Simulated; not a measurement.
AlAs built on the wurtzite prototype, relaxed with r2SCAN in a plane-wave code. The symmetry is P6_3mc (No. 186, hexagonal); conventional cell a = 4.007 Å, c = 6.584 Å, 22.89 Å³ an atom. Al is surrounded by 4 As at 2.46–2.47 Å; As is surrounded by 4 Al at 2.46–2.47 Å.

The axes x, y and z are those of this cell:
```
CELL_PARAMETERS angstrom
4.00698 0.00000 0.00000
-2.00349 3.47015 0.00000
0.00000 0.00000 6.58414
ATOMIC_POSITIONS crystal
Al 0.33333 0.66667 0.00026
Al 0.66667 0.33333 0.50026
As 0.33333 0.66667 0.37474
As 0.66667 0.33333 0.87474
```

Unstrained: With PBE the valence top lies at Γ and the conduction bottom at k = (1/2, 0, 0.350), 1.722 eV higher; the smallest vertical gap, at Γ, is 1.777 eV. With r2SCAN the valence top lies at Γ and the conduction bottom at M, 2.132 eV higher; the smallest vertical gap, at Γ, is 2.287 eV. With HSE06 the valence top lies at Γ and the conduction bottom at k = (1/2, 0, 0.350), 2.406 eV higher; the smallest vertical gap, at Γ, is 2.525 eV. Meshes: PBE 12×12×4, r2SCAN 12×12×4, HSE06 6×6×4. Strains are changes of length per length, and xy shears are angles. After each strain the atoms were relaxed again with r2SCAN within the symmetry that the strain leaves, so tilts or polar shifts that break it weren't tested; points keep the names that they have in the unstrained zone. No spin polarisation. The prototype was imposed, so other structures may be more stable.

(1) Estimate what xy shear, engineering strain (angle) +1.0 % does to the gap.

(2) Apply epitaxial +2.0 % in the xy plane, free normal strain -0.79 %. How far does the gap move, against the unstrained cell?

(3) Estimate what isotropic -1.0 % on every length does to the gap.

(4) Estimate what uniaxial +0.5 % along x, other directions held does to the gap.

Answers

(1) r2SCAN: the gap goes from 2.132 to 2.037 eV (-0.095 eV); with r2SCAN the top three valence levels at Γ, grouped 2+1 from the top over 129 meV, become 1+1+1 over 161 meV. The r2SCAN energy rises by 0.3 meV an atom.

(2) r2SCAN: the gap goes from 2.132 to 1.871 eV (-0.261 eV); it turns from indirect (Γ → M) to direct (Γ); with r2SCAN the top three valence levels at Γ, grouped 2+1 from the top over 129 meV, become 1+2 over 76 meV. The r2SCAN energy rises by 10.0 meV an atom.

(3) r2SCAN: the gap goes from 2.132 to 2.120 eV (-0.012 eV); with r2SCAN the top three valence levels at Γ, grouped 2+1 from the top over 129 meV, become 2+1 over 136 meV. The r2SCAN energy rises by 5.0 meV an atom.

(4) r2SCAN: the gap goes from 2.132 to 2.075 eV (-0.057 eV); with r2SCAN the top three valence levels at Γ, grouped 2+1 from the top over 129 meV, become 1+1+1 over 123 meV. The r2SCAN energy rises by 0.3 meV an atom.

Spin-orbit coupling is left out.

Where an edge lies off the special points, it is a point of the mesh or the k point where a search put PBE's edge or least direct gap, reused for the other functionals, whose own edges may lie a little apart.

Coordinates of k points refer to the reciprocal vectors of the primitive cell of the runs.

The meshes of the hybrids are coarse, so their gaps aren't converged to the digits shown.

The splittings at Γ are without spin-orbit coupling, which regroups them where it is of like size or larger.

Wall times with 4 atoms in the input: PBE single point, 6.7 s; r2SCAN single point (5 runs), 15 to 60 s each; HSE06 single point, 3.7 min. They ran on 2 threads (processor not recorded). Each time covers all that its run computed. The program was a development build.
